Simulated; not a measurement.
input.yaml

```yaml
crystal:
  lattice:
    - [2.4050551337, 0.0, 0.0]
    - [0.0, 2.4050551337, 0.0]
    - [0.0, 0.0, 3.9121789018]
  atoms:
    - { symbol: Fe, position: [1.0, 1.0, 0.0], spin: 2.396 }
    - { symbol: Fe, position: [0.5, 0.5, 0.5], spin: -2.396 }
hamiltonian:
  xc: r2scan
  pseudopotentials:
    kind: paw
    paw:
      Fe: "pseudopotentials/Fe.paw"
basis:
  ecutwfc: 500
  fft_grid_basis: typed
kpoints:
  mp_grid: { grid: [15, 15, 9], shift: [0, 0, 0] }
magnetization:
  spin_polarized: true
scf:
  occupations: { method: fermi_dirac, width: 0.05 }
  lower_state_search: "off"
output:
  stress: true
```

and its output:

```
Engine: dft, x86_64-unknown-linux-gnu
Pseudopotentials: kind: paw
Pseudopotential: Fe, paw, valence charge 16, recommended cutoff 500 eV (meta_gga) 
Functional definition: r2SCAN
  parameter k0 = 0.174
  parameter k1 = 0.065
  parameter a1 = 4.9479
  exchange = r2scan_x(k0 = k0, k1 = k1, a1 = a1)
  correlation = r2scan_c
Crystal: 2 atoms, lattice volume = 22.629 Å³
Basis set: ecut = 500 eV, 579 PW (Γ), exchange–correlation on 72×72×120 points (64 copies of the dense FFT grid, shifted against one another)
Bands: 23, of which v1, the nominal top of the filled ones, is band 16 counted from 1 (15 counted from 0)
Symmetry: 16 space group operations
Space group: P4/mmm (ITA 123), of the structure as read, at distance tolerance 2.8e-5 Å
Magnetic group: BNS 123.350 (UNI 1010), of the structure as read, at distance tolerance 2.8e-5 Å
k-points: 180 of 2025
Non-local potential: Fe, projectors of the file, l = 0: 3, l = 1: 2, l = 2: 3, l = 3: 1
PAW form: soft (Blöchl's): semilocal exchange-correlation on the pseudo side does not see the compensation charge
PAW frozen core: Fe, regenerated for the run's functional (the file was generated under x = pbe(κ = 0.804, μ = 0.2195149727645171), c = pbe(β = 0.06672455060314922))
PAW one-centre angular grid: Fe, 590 points (default); XC on 160 Gauss nodes
Initial density: superposition of atomic densities (chi_scale 0.1, normalization cell)
Starting moments: Σ|m| = 4.792 μB on 2 of 2 sites
Starting magnetic order: antiferromagnet; a translation exchanges its spin sublattices: spin-degenerate at every k-point
Initial wavefunctions: pseudopotential atomic-orbital guess
Functional: x = r2scan, c = r2scan; τ floored in thin density (d = 2e-4 eV/Å³)
iter 1 solved again at ethr=2.87e-3 eV; its pass at ethr=3.10e-3 eV (dr2=9.18e-1 eV) is discarded
SCF iter   1: F=-8970.502232 eV  HF=-8970.675279 eV  |F-HF|=1.73e-1  |Δ(HF+E_count)|=         —  Δρ=4.65e-2 (↑4.65e-2 ↓4.65e-2)  dr2=9.19e-1  dr2_τ=2.86e-2  dr2_m=9.47e-2  M=0.000 μB ∫|m|=4.609 μB  β_m=1.00  ethr=2.87e-3  ⟨swp⟩=1.1  Hψ=22988  notcnv=0
SCF iter   2: F=-8971.017145 eV  HF=-8970.798163 eV  |F-HF|=2.19e-1  |Δ(HF+E_count)|=   1.23e-1  Δρ=2.20e-2 (↑2.20e-2 ↓2.20e-2)  dr2=1.72e-1  dr2_τ=4.89e-3  dr2_m=2.96e-2  M=0.000 μB ∫|m|=4.770 μB  β_m=1.00  ethr=2.87e-3  ⟨swp⟩=3.0  Hψ=8715  notcnv=0  κ⁻¹=1.0e0(r=1)
SCF iter   3: F=-8971.096543 eV  HF=-8970.852911 eV  |F-HF|=2.44e-1  |Δ(HF+E_count)|=   5.47e-2  Δρ=9.43e-3 (↑9.43e-3 ↓9.43e-3)  dr2=2.42e-2  dr2_τ=5.00e-4  dr2_m=6.45e-3  M=0.000 μB ∫|m|=4.845 μB  β_m=1.00  ethr=5.37e-4  ⟨swp⟩=2.1  Hψ=7412  notcnv=0  defer=124  κ⁻¹=8.3e-3(r=2)
SCF iter   4: F=-8971.119242 eV  HF=-8970.946070 eV  |F-HF|=1.73e-1  |Δ(HF+E_count)|=   9.32e-2  Δρ=5.12e-3 (↑5.12e-3 ↓5.12e-3)  dr2=5.17e-3  dr2_τ=6.19e-5  dr2_m=2.41e-3  M=0.000 μB ∫|m|=4.890 μB  β_m=1.00  ethr=7.57e-5  ⟨swp⟩=2.9  Hψ=9123  notcnv=0  defer=135  κ⁻¹=3.0e-4(r=3)
SCF iter   5: F=-8971.127966 eV  HF=-8971.021240 eV  |F-HF|=1.07e-1  |Δ(HF+E_count)|=   7.52e-2  Δρ=1.83e-3 (↑1.83e-3 ↓1.83e-3)  dr2=2.24e-4  dr2_τ=2.84e-5  dr2_m=5.66e-4  M=0.000 μB ∫|m|=4.909 μB  β_m=1.00  ethr=1.62e-5  ⟨swp⟩=2.1  Hψ=8823  notcnv=0  defer=150  κ⁻¹=2.6e-5(r=4)
SCF iter   6: F=-8971.133111 eV  HF=-8971.071304 eV  |F-HF|=6.18e-2  |Δ(HF+E_count)|=   5.01e-2  Δρ=1.75e-3 (↑1.75e-3 ↓1.75e-3)  dr2=5.17e-4  dr2_τ=7.36e-6  dr2_m=4.45e-4  M=0.000 μB ∫|m|=4.928 μB  β_m=0.30  ethr=7.01e-7  ⟨swp⟩=2.1  Hψ=8607  notcnv=0  defer=153
Mixer restart at iter 6: flushing history
spin-set hold released at iteration 6 (site moments contracting): the magnetisation degrees of freedom join the quasi-Newton model from the next iteration; the mixer history was flushed
SCF iter   7: F=-8971.135850 eV  HF=-8971.103113 eV  |F-HF|=3.27e-2  |Δ(HF+E_count)|=   3.18e-2  Δρ=1.83e-3 (↑1.83e-3 ↓1.83e-3)  dr2=6.22e-5  dr2_τ=1.06e-5  dr2_m=6.63e-4  M=0.000 μB ∫|m|=4.939 μB  β_m=0.30  ethr=7.01e-7  ⟨swp⟩=2.0  Hψ=8248  notcnv=0  defer=153  κ⁻¹=1.0e0(r=1)
SCF iter   8: F=-8971.137405 eV  HF=-8971.118774 eV  |F-HF|=1.86e-2  |Δ(HF+E_count)|=   1.57e-2  Δρ=1.94e-3 (↑1.94e-3 ↓1.94e-3)  dr2=4.68e-5  dr2_τ=1.26e-5  dr2_m=7.51e-4  M=0.000 μB ∫|m|=4.946 μB  β_m=0.30  ethr=1.94e-7  ⟨swp⟩=2.0  Hψ=7120  notcnv=0  defer=153  κ⁻¹=1.1e-2(r=2)
SCF iter   9: F=-8971.121451 eV  HF=-8970.962490 eV  |F-HF|=1.59e-1  |Δ(HF+E_count)|=   1.56e-1  Δρ=2.69e-3 (↑2.69e-3 ↓2.69e-3)  dr2=7.55e-4  dr2_τ=1.72e-5  dr2_m=1.21e-3  M=0.000 μB ∫|m|=4.895 μB  β_m=0.30  ethr=1.46e-7  ⟨swp⟩=3.1  Hψ=11296  notcnv=0  defer=161  κ⁻¹=2.9e-3(r=3)
SCF iter  10: F=-8971.140537 eV  HF=-8971.139909 eV  |F-HF|=6.28e-4  |Δ(HF+E_count)|=   1.77e-1  Δρ=6.74e-4 (↑6.74e-4 ↓6.74e-4)  dr2=6.98e-6  dr2_τ=2.64e-6  dr2_m=8.79e-5  M=0.000 μB ∫|m|=4.968 μB  β_m=0.30  ethr=1.46e-7  ⟨swp⟩=3.3  Hψ=11981  notcnv=0  defer=178  κ⁻¹=3.8e-4(r=4)
SCF iter  11: F=-8971.140354 eV  HF=-8971.138368 eV  |F-HF|=1.99e-3  |Δ(HF+E_count)|=   1.54e-3  Δρ=5.67e-4 (↑5.67e-4 ↓5.67e-4)  dr2=1.17e-5  dr2_τ=1.67e-6  dr2_m=6.05e-5  M=0.000 μB ∫|m|=4.964 μB  β_m=0.30  ethr=2.18e-8  ⟨swp⟩=2.1  Hψ=7921  notcnv=0  defer=179  κ⁻¹=3.3e-5(r=5)
SCF iter  12: F=-8971.140351 eV  HF=-8971.137761 eV  |F-HF|=2.59e-3  |Δ(HF+E_count)|=   6.06e-4  Δρ=4.73e-4 (↑4.73e-4 ↓4.73e-4)  dr2=8.09e-6  dr2_τ=1.42e-6  dr2_m=4.20e-5  M=0.000 μB ∫|m|=4.957 μB  β_m=0.30  ethr=2.18e-8  ⟨swp⟩=2.0  Hψ=6877  notcnv=0  defer=179  κ⁻¹=2.1e-5(r=6)
SCF iter  13: F=-8971.140737 eV  HF=-8971.140616 eV  |F-HF|=1.21e-4  |Δ(HF+E_count)|=   2.85e-3  Δρ=4.95e-4 (↑4.95e-4 ↓4.95e-4)  dr2=5.77e-6  dr2_τ=9.47e-7  dr2_m=4.67e-5  M=0.000 μB ∫|m|=4.951 μB  β_m=0.30  ethr=2.18e-8  ⟨swp⟩=3.0  Hψ=9695  notcnv=0  defer=179  κ⁻¹=1.2e-5(r=7)
SCF iter  14: F=-8971.140750 eV  HF=-8971.140419 eV  |F-HF|=3.32e-4  |Δ(HF+E_count)|=   1.97e-4  Δρ=4.58e-4 (↑4.58e-4 ↓4.58e-4)  dr2=1.17e-5  dr2_τ=4.71e-7  dr2_m=3.71e-5  M=0.000 μB ∫|m|=4.947 μB  β_m=0.30  ethr=1.80e-8  ⟨swp⟩=3.4  Hψ=9291  notcnv=0  defer=179  κ⁻¹=1.2e-5(r=8)
SCF iter  15: F=-8971.140801 eV  HF=-8971.140796 eV  |F-HF|=5.46e-6  |Δ(HF+E_count)|=   3.77e-4  Δρ=8.48e-5 (↑8.48e-5 ↓8.48e-5)  dr2=4.82e-8  dr2_τ=2.15e-8  dr2_m=1.45e-6  M=0.000 μB ∫|m|=4.932 μB  β_m=0.30  ethr=3.13e-10  ⟨swp⟩=3.9  Hψ=19105  notcnv=0  κ⁻¹=6.5e-6(r=8)
SCF iter  16: F=-8971.140803 eV  HF=-8971.140801 eV  |F-HF|=1.88e-6  |Δ(HF+E_count)|=   5.13e-6  Δρ=2.35e-5 (↑2.35e-5 ↓2.35e-5)  dr2=1.12e-7  dr2_τ=3.14e-9  dr2_m=4.69e-8  M=0.000 μB ∫|m|=4.928 μB  β_m=0.30  ethr=1.51e-10  ⟨swp⟩=5.0  Hψ=15374  notcnv=0  κ⁻¹=5.0e-6(r=8)
SCF iter  17: F=-8971.140803 eV  HF=-8971.140803 eV  |F-HF|=2.62e-7  |Δ(HF+E_count)|=   1.84e-6  Δρ=1.47e-5 (↑1.47e-5 ↓1.47e-5)  dr2=6.15e-9  dr2_τ=1.26e-9  dr2_m=4.03e-8  M=0.000 μB ∫|m|=4.928 μB  ethr=1.51e-10  ⟨swp⟩=2.6  Hψ=15217  notcnv=0
SCF 1 converged in 17 iterations: F = -8971.140803 eV  dr2 = 6.15e-9
this state was not tested for a lower state beside it, because the mixer in use, unlike msr1, does not test its closes by its own steps (another_mixer; see scf.mixing.algorithm and scf.lower_state_search)
SCF converged after 17 iterations
Magnetization: 0.0000 μB (16.0000 up, 16.0000 down)
Absolute magnetization: 4.9283 μB (∫|ρ↑−ρ↓|, with the PAW one-centre terms)
Spin contamination: 2.1235 ħ² per cell (⟨S²⟩ above its minimum at these occupations)
Per-site moments (μB) at R_I (Å): [(2.3608918864169968, 0.99208524265125), (-2.3608918864169968, 0.99208524265125)]
Free energy (F): -8971.140803 eV
Harris-Foulkes:  -8971.140803 eV  (|F-HF|=2.62e-7)
Internal energy: -8971.123948 eV  (E = F + TS)
E sigma→0 (E₀):  -8971.132376 eV
Entropy (-TS):   -0.016855 eV (-8.427 meV/atom)
Fermi energy:    18.971322 eV
--- Per-component energies (eV) ---
  E_band       = -468.341834
  E_kinetic    = 699.977101
  E_local      = -4121.714380  (includes V_loc(G=0)·N_el)
  E_nonlocal   = 441.276651
  E_hartree    = 1731.669554
  E_xc         = -227.023624
  E_vxc        = -337.073314  (∫ρ·V_xc dr)
  E_paw        = -2754.970436  (= ΣΔE_a)
  E_vpaw       = -638.442039  (= ΣTr[D̂ρ^β])
  E_aug_tail   = 0.000570  (compensation charges beyond the density's cutoff)
  E_vtau       = 24.290560  (kinetic-family band-sum trace: ∫τ·v_τ [+ j·A + Jᵃ·Aᵃ] dr)
  E_ewald      = -4739.760435
  E_core_change = -0.578950  (= ΣΔE_core)
  E_smearing   = -0.016855  (= −TS)
  E_closure    = 0.000000  (closes the sum)
  Σ components = -8971.140803   (vs F -8971.140803, Δ=0.00e0)
--- Stress (GPa, compression-positive) ---
        0.525545       0.000000       0.000000
        0.000000       0.525545       0.000000
        0.000000       0.000000       0.094773
  P = ⅓ Tr σ = 0.3820 GPa (3.820 kbar)
```

Launched by

```sh
dft run input.yaml --threads 1 --pin off --max-ram 3584MiB --backend cpu --events-out ev --progress --plain --runs-dir out
```

On 1 thread of Intel(R) Xeon(R) Platinum 8259CL CPU @ 2.50GHz (Skylake/Cascade Lake) (shared host) this took about 34 s of wall time and 34 s of CPU time.
